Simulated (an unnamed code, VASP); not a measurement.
# Si47C47O (O_C-V_Si (Si site 1) basal) in two plane-wave programs

Wanted: the spread between two codes on one cell, functional and k mesh. The cell is taken from a series of runs on this material, whose earlier steps may have relaxed, scaled, displaced or heated it; both programs get it as it stands.

Program: the unnamed code. Level of theory: plane waves, with VASP 6.6.1 beside it; PBE. Results are calculated unless marked as measured.

## (1) Set-up

The cell holds 95 atoms: 47 Si, 47 C and 1 O. Cell: a = 10.718 Å, b = 10.718 Å, c = 10.129 Å, α = 90.0°, β = 90.0°, γ = 120.0°. It derives from SiC (SiC (P6_3mc)). Nearest the centre at fractional (0.500, 0.500, 0.500): C87 at 2.06 Å, C68 at 2.08 Å, C78 at 2.08 Å, O95 at 2.20 Å, Si42 at 3.07 Å, Si43 at 3.08 Å, Si15 at 3.08 Å, Si26 at 3.08 Å.

## (2) the unnamed code: single point, PBE, pair 1

The unnamed code runs on its default PAW (the set named soft_2) files.

With cell and atoms fixed, the geometry can't cause a difference; cores, projectors, grids and the points listed under the comparison can.

Input file input.yaml:

```yaml
crystal:
  lattice:
    - [9.28241338, 5.35920398, 0.0]
    - [-9.28241348, 5.35920381, 0.0]
    - [0.0, 0.0, 10.12919782]
  atoms:
    - { symbol: Si, position: [0.00101535392, 0.00089616787, 0.5007139204] }
    - { symbol: Si, position: [0.16607996534, 0.33205605607, 0.50120953242] }
    - { symbol: Si, position: [0.33216322927, 0.1659543237, 0.50121868632] }
[... 1 atom line left out ...]
    - { symbol: Si, position: [0.16729793686, 0.16717658302, 0.24960375499] }
[... 3 atom lines left out ...]
    - { symbol: Si, position: [0.33280932736, 0.33268298176, 0.74931540437] }
[... 5 atom lines left out ...]
    - { symbol: C, position: [0.33326863658, 0.16666202201, 0.18671385859] }
[... 2 atom lines left out ...]
    - { symbol: C, position: [0.33208901804, 0.16527334478, 0.68772661414] }
[... 1 atom line left out ...]
    - { symbol: C, position: [0.16585705906, 0.16573757479, 0.43795156973] }
[... 5 atom lines left out ...]
    - { symbol: Si, position: [0.16692669573, 0.83273654819, 0.50086113691] }
[... 1 atom line left out ...]
    - { symbol: Si, position: [0.00164156964, 0.8346297534, 0.24914381503] }
[... 2 atom lines left out ...]
    - { symbol: Si, position: [-0.0010216231, 0.66567860054, 0.74867122918] }
[... 5 atom lines left out ...]
    - { symbol: C, position: [-0.00013009662, 0.49998012478, 0.18706357721] }
    - { symbol: C, position: [0.16681620663, 0.83310619604, 0.18665227511] }
    - { symbol: C, position: [0.33356197859, 0.66649208517, 0.18632087876] }
    - { symbol: C, position: [-0.00090968997, 0.49923351551, 0.68665380606] }
    - { symbol: C, position: [0.16554064262, 0.83238960593, 0.68750927307] }
    - { symbol: C, position: [0.33298867082, 0.66654758387, 0.68753657169] }
    - { symbol: C, position: [0.00038280266, 0.83400143767, 0.43761862321] }
    - { symbol: C, position: [0.16694526302, 0.66661255028, 0.43804739576] }
[... 4 atom lines left out ...]
    - { symbol: Si, position: [0.50008886856, -0.00026936873, 0.4999869478] }
    - { symbol: Si, position: [0.66527977976, 0.33342440472, 0.50148031365] }
[... 1 atom line left out ...]
    - { symbol: Si, position: [0.49967113608, 0.33255903795, 0.25090355154] }
    - { symbol: Si, position: [0.66650376486, 0.16697067854, 0.24971424056] }
    - { symbol: Si, position: [0.83474722453, 0.00151684664, 0.24914156405] }
    - { symbol: Si, position: [0.49930768277, 0.16618914945, 0.74946111785] }
    - { symbol: Si, position: [0.66580280538, -0.00115072865, 0.74867098883] }
[... 5 atom lines left out ...]
    - { symbol: C, position: [0.66660661756, 0.33343445837, 0.18633215311] }
[... 2 atom lines left out ...]
    - { symbol: C, position: [0.66667590972, 0.33285911759, 0.68754100535] }
    - { symbol: C, position: [0.83251300775, 0.16541399126, 0.68750957575] }
    - { symbol: C, position: [0.4983220914, 0.31594188636, 0.43275694075] }
    - { symbol: C, position: [0.66671946889, 0.16681181099, 0.43804724531] }
[... 4 atom lines left out ...]
    - { symbol: Si, position: [0.66929007137, 0.83860126245, 0.49935996296] }
[... 2 atom lines left out ...]
    - { symbol: Si, position: [0.66922348434, 0.66910104182, 0.24540049188] }
[... 1 atom line left out ...]
    - { symbol: Si, position: [0.498305947, 0.6638369378, 0.74837218631] }
    - { symbol: Si, position: [0.66397484946, 0.49818096321, 0.74837737778] }
    - { symbol: Si, position: [0.83319217996, 0.83306615081, 0.74938624829] }
[... 3 atom lines left out ...]
    - { symbol: C, position: [0.50251612676, 0.502398377, 0.19162746004] }
    - { symbol: C, position: [0.66741916374, 0.83355273941, 0.18852234464] }
    - { symbol: C, position: [0.83367735948, 0.66729901516, 0.18852490559] }
    - { symbol: C, position: [0.49813051903, 0.49799170028, 0.70321927263] }
    - { symbol: C, position: [0.66618181455, 0.83011048774, 0.68369569119] }
    - { symbol: C, position: [0.83024345616, 0.66606074307, 0.68369651375] }
    - { symbol: C, position: [0.50191183259, 0.83089253978, 0.43706343903] }
    - { symbol: O, position: [0.69353707742, 0.6934097972, 0.42658028232] }
    - { symbol: C, position: [0.83101774135, 0.50179237236, 0.43706639652] }
[... 2 atom lines left out ...]
    - { symbol: C, position: [0.83280662438, 0.83267930977, 0.93759449704] }
  host:
    repeats: [2, 2, 1]
    atoms:
      - { symbol: Si, position: [0.0, 0.0, 0.49984857] }
      - { symbol: Si, position: [0.33333333, 0.66666667, 0.49984857] }
      # ... 22 more atoms of the perfect host
basis:
  ecutwfc: 420
  xc_grid: 2
hamiltonian:
  xc: pbe
kpoints:
  mp_grid: { grid: [1, 1, 1] }
magnetization:
  spin_polarized: true
  initial_magnetization: 2
  spin_locking: { lock_magnetization: hard }
scf:
  occupations: { method: fermi_dirac, width: 0.01 }
  max_iter: 80
output:
  forces: true
  charged_corrections:
    epsilon: [7.02, 7.02, 7.32]
    static_epsilon: [10.34, 10.34, 11.03]
    defect_position: [0.5, 0.5, 0.49984]
checkpoint:
  read: "../q0_M2.relax_smeared.run"
  write: "../cc0.q0_M2.l1.3.run"
  compress: false
  write_wavefunctions: false
  write_every: 100000
```

Run with:

```console
> dft run input.yaml --threads 4 --pin off --max-ram 14131MiB --backend cpu --events-out ev --progress --plain --runs-dir out
```

Numbers of over 12 decimals in the logs are rounded to 6 here.

Output:

```text
Warning: at least one further symmetry operation maps every atom of the structure, as the run holds it, onto an atom to within 2.83e-5 (fractional), and is not used: no operation is sought that the atoms, as the run holds them, miss by more than 2.00e-5, twice crystal.symmetry.tolerance (1.0e-5). The run uses 1 unitary operations. The run imposes no operation that its atoms and lattice do not hold. Figures that only  [...]
Warning: checkpoint.read: the run can stay near the saved state's solution: 95 site(s) moved relative to the saved geometry (max |Δs| = 1.338e-3 fractional); the SCF starts from the saved state under `checkpoint.density_extrapolation: transplant`, in force with no word given; its orbitals are not used off its sites. A run without `checkpoint.read` takes nothing of the state. A lower free energy from it at the same positions (and U, V and field ramp, if any), with starting moments typed, shows a solution that this start missed, and an equal or higher one rules none out (checkpoint.read, Limitations, in the input reference)
Engine: dft, aarch64-unknown-linux-gnu
Pseudopotentials: kind: paw
Pseudopotential: Si, paw, valence charge 4, recommended cutoff 420 eV (normal), Si.paw
Pseudopotential: C, paw, valence charge 4, recommended cutoff 420 eV (normal), C.paw
Pseudopotential: O, paw, valence charge 6, recommended cutoff 420 eV (normal), O.paw
Functional definition: PBE
  parameter kappa = 0.804
  parameter beta = 0.066725
  exchange = pbe_x(kappa = kappa, mu = beta*pi^2/3)
  correlation = pbe_c(beta = beta)
Crystal: 95 atoms, lattice volume = 1007.781 Å³
Basis set: ecut = 420 eV, 19671 PW (Γ), exchange–correlation on 144×144×144 points (8 copies of the dense FFT grid, shifted against one another)
Bands: 287, of which v1, the nominal top of the filled ones, is band 191 counted from 1 (190 counted from 0)
Symmetry: 1 space group operations
Space group: P1 (ITA 1), of the structure as read, at distance tolerance 1.0e-4 Å
Magnetic group: BNS 1.1 (UNI 1), of the structure as read, at distance tolerance 1.0e-4 Å
k-points: 1
Non-local potential: Si, projectors of the file, l = 0: 2, l = 1: 2, l = 2: 2
Non-local potential: C, projectors of the file, l = 0: 2, l = 1: 2, l = 2: 1
Non-local potential: O, projectors of the file, l = 0: 2, l = 1: 2, l = 2: 1
PAW form: soft (Blöchl's): semilocal exchange-correlation on the pseudo side does not see the compensation charge
PAW one-centre angular grid: Si, 110 points (default); XC on 64 Gauss nodes
PAW one-centre angular grid: C, 110 points (default); XC on 64 Gauss nodes
PAW one-centre angular grid: O, 110 points (default); XC on 64 Gauss nodes
Initial density: read from a saved state, or passed on in memory by an earlier SCF of this step, an earlier step, the calling program or the single point that the run made first, carried with its atoms to this geometry
Starting moments: Σ|m| = 2 μB on 95 of 95 sites; this step starts from the density that it was given
Initial wavefunctions: pseudopotential atomic-orbital guess
Functional: x = pbe(κ = 0.804, μ = 0.219515), c = pbe(β = 0.066725)
iter 1 solved again at ethr=3.03e-6 eV; its pass at ethr=3.10e-3 eV (dr2=1.16e-2 eV) is discarded
SCF iter   1: F=—  HF=-42258.900759 eV  |F-HF|=—  |Δ(HF+E_count)|=         —  Δρ=5.70e-4 (↑4.73e-4 ↓5.70e-4)  dr2=1.09e-2  dr2_m=2.94e-4  M=2.000 μB ∫|m|=2.183 μB  β_m=0.30  ethr=3.03e-6  ⟨swp⟩=7.0  Hψ=4487  notcnv=0
preconditioner: auto → Resta (q_TF=auto, 2.321 Å⁻¹)  ε∞=4.7  [insulator: Δε(μ)=1.118 eV  Ē_g=11.847 eV  σ=0.010 eV  W_gap=1.00  n_scr=210 (ndim 8)  ℏωp=22.9 eV  f_vac=0.000  D(μ)=0.00/eV (n_scr^D=0)  ε∞_Penn≈4.7]
spin=Collinear: Resta preconditioning applied to the charge; magnetization (m = ρ↑ − ρ↓) channel mixes plain (no charge-response kernel on spin).
SCF iter   2: F=—  HF=-42258.899150 eV  |F-HF|=—  |Δ(HF+E_count)|=   1.61e-3  Δρ=3.61e-4 (↑3.22e-4 ↓3.61e-4)  dr2=4.33e-3  dr2_m=1.39e-4  M=2.000 μB ∫|m|=2.183 μB  β_m=0.54  ethr=2.87e-6  ⟨swp⟩=2.0  Hψ=583  notcnv=0
SCF iter   3: F=—  HF=-42258.898230 eV  |F-HF|=—  |Δ(HF+E_count)|=   9.20e-4  Δρ=1.20e-4 (↑8.38e-5 ↓1.20e-4)  dr2=3.21e-4  dr2_m=3.13e-5  M=2.000 μB ∫|m|=2.183 μB  β_m=0.58  ethr=1.13e-6  ⟨swp⟩=2.5  Hψ=867  notcnv=0
[...]
atom  32  Si     0.02276614     0.01504152    -0.03402808
  atom  33  Si     0.01863717    -0.01405491    -0.01407351
  atom  34  Si     0.00676890    -0.00572916     0.01801540
  atom  35  Si    -0.00063792     0.00811807     0.01108585
  atom  36  Si     0.01488946     0.02181393     0.04200076
  atom  37  C     -0.00805084    -0.00008524    -0.02638995
  atom  38  C     -0.00702909    -0.00719092    -0.02311491
  atom  39  C     -0.02746998     0.02619677    -0.07153271
  atom  40  C     -0.00421063    -0.00172888     0.02345758
  atom  41  C     -0.00974185    -0.00389112     0.02415916
  atom  42  C     -0.04873407     0.01975712     0.04868430
  atom  43  C     -0.03268249     0.00891301     0.01307076
  atom  44  C     -0.15373019    -0.00600576     0.05036758
  atom  45  C     -0.10581701     0.02935752    -0.00870895
  atom  46  C     -0.00052439     0.00375854    -0.00270436
  atom  47  C     -0.01187970    -0.00491338    -0.00563081
  atom  48  C     -0.01784515     0.00496595    -0.00988288
  atom  49  Si    -0.03276840     0.04667178    -0.05580502
  atom  50  Si    -0.20229489    -0.20904156    -0.15983507
  atom  51  Si    -0.05582802    -0.03127783    -0.06871792
  atom  52  Si     0.04046386     0.00429417     0.30101753
  atom  53  Si    -0.04977563     0.00609543     0.06990329
  atom  54  Si    -0.00227451    -0.00135381     0.02224411
  atom  55  Si    -0.02328738     0.01515110    -0.03432695
[...]
atom  88  C     -0.00866115     0.02600716     0.01315931
  atom  89  C      0.00863063     0.02555310     0.01334338
  atom  90  C     -0.01543790     0.04239332     0.00967472
  atom  91  O     -0.00047535     0.03685032    -0.00722857
  atom  92  C      0.01622508     0.04336204     0.00963306
  atom  93  C     -0.02987159     0.02713632     0.00265515
  atom  94  C      0.02933733     0.02720154     0.00194962
  atom  95  C     -0.00034576     0.00616336    -0.00395366
  max |Σ_I F_I| component: 1.41e-4 eV/Å
--- Band table (eV) ---
  k-point 0 ↑: bands = [... 187 lower, 8.9119, 8.9981, 9.1130, 9.6028, 9.6192, 11.2889, 11.3913, 11.3916, ... 92 higher]
  k-point 0 ↓: bands = [... 187 lower, 9.0411, 9.0703, 9.3866, 10.5073, 10.5488, 11.2961, 11.3969, 11.4006, ... 92 higher]
```

Run time: 24 s. Hardware: 4 threads of Arm Neoverse V1, shared host; peak memory 1.8 GiB.

## (3) VASP: single point, PBE, pair 1

The same cell, functional, mesh and smearing now go to VASP, with its own data sets.

Lines of VASP's logs that name or quote its potential files are left out.

Input file INCAR:

```
SYSTEM = Si47C47O
PREC = Accurate
ENCUT = 520
EDIFF = 1E-06
NELM = 200
ISMEAR = -1
SIGMA = 0.01
LREAL = Auto
ALGO = Normal
GGA = PE
NBANDS = 264
ISPIN = 2
MAGMOM = 0 -0 -0 0 -0 0 -0 -0 -0 0 0 0 0 0 0 0 0 0 0 0 -0 0 -0 0 0 0 0 0 0 0 0 0 -0 0 0 -0 -0 -0 0 -0 0 0 0 0 0 0 0 0 0.01 0.01 0 0 0 0.02 0 0.02 0 0 0.02 0 -0 0.01 0 -0 0 0.01 0.03 0.3 0 0 0 0 0.01 -0 0 0 -0 0.3 0.03 0.01 0 0 0 0.02 0 0 0.27 0 0 0 0 0.02 0.02 -0 0
LORBIT = 11
LWAVE = .FALSE.
LCHARG = .FALSE.
ISIF = 2
NUPDOWN = 2
LASPH = .TRUE.
GGA_COMPAT = .FALSE.
NCORE = 2
```

Input file POSCAR:

```
Si47C47O
1.0
    9.2824133794      5.3592039794      0.0000000000
   -9.2824134800      5.3592038053      0.0000000000
    0.0000000000      0.0000000000     10.1291978199
Si C O
47 47 1
Direct
    0.0010194010      0.0008921208      0.5007139204
    0.1660807846      0.3320460026      0.5012141094
    0.3321732828      0.1659535044      0.5012141094
[... 1 atom line left out ...]
    0.1673009001      0.1671736198      0.2496037550
[... 3 atom lines left out ...]
    0.3328097947      0.3326825145      0.7493154044
[... 5 atom lines left out ...]
    0.3335463046      0.6651484693      0.5014736075
[... 2 atom lines left out ...]
    0.3326753162      0.4995480750      0.2509064354
[... 1 atom line left out ...]
    0.1663165803      0.4991813532      0.7494599735
[... 5 atom lines left out ...]
    0.6652757495      0.3334190244      0.5014736075
[... 1 atom line left out ...]
    0.4996753553      0.3325480360      0.2509064354
[... 2 atom lines left out ...]
    0.4993086334      0.1661893000      0.7494599735
[... 5 atom lines left out ...]
    0.6692963237      0.8386046209      0.4993608946
    0.8387319011      0.6691690435      0.4993608946
    0.4992209017      0.8326823590      0.2486603158
    0.6692259032      0.6690986230      0.2454004919
    0.8328096392      0.4990936215      0.2486603158
    0.4983070952      0.6638422535      0.7483747820
    0.6639695338      0.4981798150      0.7483747820
    0.8331928055      0.8330655253      0.7493862483
[... 4 atom lines left out ...]
    0.1667856283      0.3331414133      0.1867099150
    0.3332686935      0.1666583480      0.1867099150
[... 1 atom line left out ...]
    0.1654022714      0.3319641228      0.6877254485
    0.3320914031      0.1652749911      0.6877254485
    0.9973153244      0.3318100708      0.4381777674
    0.1658609571      0.1657336768      0.4379515697
    0.3319373510      0.9971880442      0.4381777674
[... 5 atom lines left out ...]
    0.3335618586      0.6664857113      0.1863265160
[... 2 atom lines left out ...]
    0.3329875343      0.6665481067      0.6875387885
    0.0003834372      0.8339936574      0.4376181854
    0.1669421771      0.6666023695      0.4380473206
    0.3160560025      0.4981974056      0.4327484208
[... 4 atom lines left out ...]
    0.6666129915      0.3334345784      0.1863265160
[... 2 atom lines left out ...]
    0.6666753869      0.3328602541      0.6875387885
[... 1 atom line left out ...]
    0.4983246858      0.3159287223      0.4327484208
    0.6667296497      0.1668148969      0.4380473206
    0.8341209376      0.0002561570      0.4376181854
[... 3 atom lines left out ...]
    0.5025208920      0.5023936118      0.1916274600
    0.6674227296      0.8335514093      0.1885236251
    0.8336786896      0.6672954494      0.1885236251
    0.4981247498      0.4979974696      0.7032192726
    0.6661849189      0.8301133318      0.6836961024
    0.8302406120      0.6660576387      0.6836961024
    0.5019157426      0.8308915004      0.4370649178
    0.8310187806      0.5017884624      0.4370649178
    0.4998970513      0.6678504629      0.9384375486
[... 2 atom lines left out ...]
    0.6935370774      0.6934097972      0.4265802823
```

Input file KPOINTS:

```
Automatic mesh
0
Gamma
1 1 1
0 0 0
```

The projector-augmented-wave data sets are Si, C and O (PBE family, release 64).

Run with:

```console
> mpirun -np 8 vasp_gam
```

Output:

```text
[banner, memory and clock lines left out]
running    8 mpi-ranks, on    1 nodes
[...]
LDA part: xc-table for (Slater+PW92), standard interpolation
 POSCAR, INCAR and KPOINTS ok, starting setup
[...]
entering main loop
       N       E                     dE             d eps       ncg     rms          rms(c)
DAV:   1     0.228425821063E+04    0.22843E+04   -0.19838E+05  1056   0.138E+03
DAV:   2    -0.531774919967E+03   -0.28160E+04   -0.26198E+04  1376   0.279E+02
DAV:   3    -0.789064016530E+03   -0.25729E+03   -0.25375E+03  1296   0.808E+01
DAV:   4    -0.795957463487E+03   -0.68934E+01   -0.68599E+01  1288   0.148E+01
[...]
DAV:  16    -0.710293797016E+03   -0.63260E-05   -0.18216E-05  1240   0.709E-03    0.734E-03
DAV:  17    -0.710293798198E+03   -0.11820E-05   -0.28481E-06   992   0.340E-03    0.321E-03
DAV:  18    -0.710293798680E+03   -0.48188E-06   -0.12344E-06   792   0.210E-03
   1 F= -.71029380E+03 E0= -.71029380E+03  d E =-.229270E-13  mag=     2.0000
```

Hardware: 8 MPI ranks of Intel Xeon Platinum 8488C (Sapphire Rapids), shared host.

Parts of OUTCAR (step 3):

```text
  FREE ENERGIE OF THE ION-ELECTRON SYSTEM (eV)
  ---------------------------------------------------
  free  energy   TOTEN  =      -710.2937986799 eV

  energy  without entropy=     -710.2937986799  energy(sigma->0) =     -710.29379868

 magnetization (x)
# of ion       s       p       d       tot
------------------------------------------
    1       -0.000   0.001   0.000   0.001
    2       -0.002  -0.005   0.000  -0.007
    3       -0.002  -0.005   0.000  -0.007
    4        0.000   0.000   0.000   0.001
    5       -0.000  -0.000   0.000  -0.000
    6        0.000   0.000   0.000   0.001
    7       -0.000  -0.000   0.000  -0.000
    8       -0.000  -0.000   0.000  -0.000
    9       -0.002  -0.004   0.000  -0.006
   10       -0.000   0.000   0.000   0.000
   11       -0.000   0.001   0.000   0.001
   12       -0.000   0.001   0.000   0.001
   13        0.000   0.002   0.000   0.002
[...]
--------------------------------------------------
tot          0.073   0.932   0.000   1.005
```

The run ends at a pressure of -0.16 GPa, with forces up to 0.33 eV/Å.

## (4) Differences

Known differences besides the potentials themselves: VASP starts from the moments at which the unnamed code ended; the cutoff is 420 eV in the unnamed code and 520 eV in VASP (PREC = Accurate, projectors in real space); site moments are counted in spheres of each program's own size. Total energies have different zeros and are not compared.

Both answers:

```
                             quantity  unnamed  VASP  difference
total moment, fixed by the input (μB)    2.00  2.00        0.00
                   moment on C78 (μB)    0.30  0.28       +0.02
                   moment on C68 (μB)    0.30  0.28       +0.02
                   moment on C87 (μB)    0.27  0.25       +0.01
```

Forces on 10 of the 95 atoms, those with the largest forces and the largest differences (eV/Å; atoms numbered as in POSCAR):

```
atom         unnamed x, y, z            VASP x, y, z
 Si2   -0.050, 0.258, -0.134   -0.051, 0.259, -0.133
 Si3    0.051, 0.262, -0.135    0.051, 0.259, -0.133
Si15   0.200, -0.206, -0.157   0.200, -0.208, -0.156
Si18    -0.038, 0.005, 0.297    -0.043, 0.004, 0.298
Si26  -0.202, -0.209, -0.160  -0.200, -0.208, -0.156
Si28     0.040, 0.004, 0.301     0.043, 0.004, 0.298
Si37   0.000, -0.042, -0.024  -0.015, -0.040, -0.014
Si38   0.000, -0.043, -0.025   0.015, -0.040, -0.014
Si40    0.000, -0.088, 0.024    0.000, -0.093, 0.005
 C79    0.154, -0.004, 0.051    0.153, -0.004, 0.050
```

The forces differ by 3.2 meV/Å r.m.s., which is 5.6 % of the r.m.s. force of 0.056 eV/Å (both taken over all components).

(Part 1 of 3 ends here.)

[Lines on the potential files, build, host, timing and source positions are cut from VASP's logs without a mark.]

[Logs are printed without paths, hosts, clocks, repeated set-up lines and the standing remarks that a program may print on its own settings, such as how far it seeks lower states.]

[Hosts, paths, dates, database ids (printed as entryN), source tags and the programs' standing remarks are cut or masked in the printed files.]

[VASP runs that did not converge can be left out without a line of their own.]
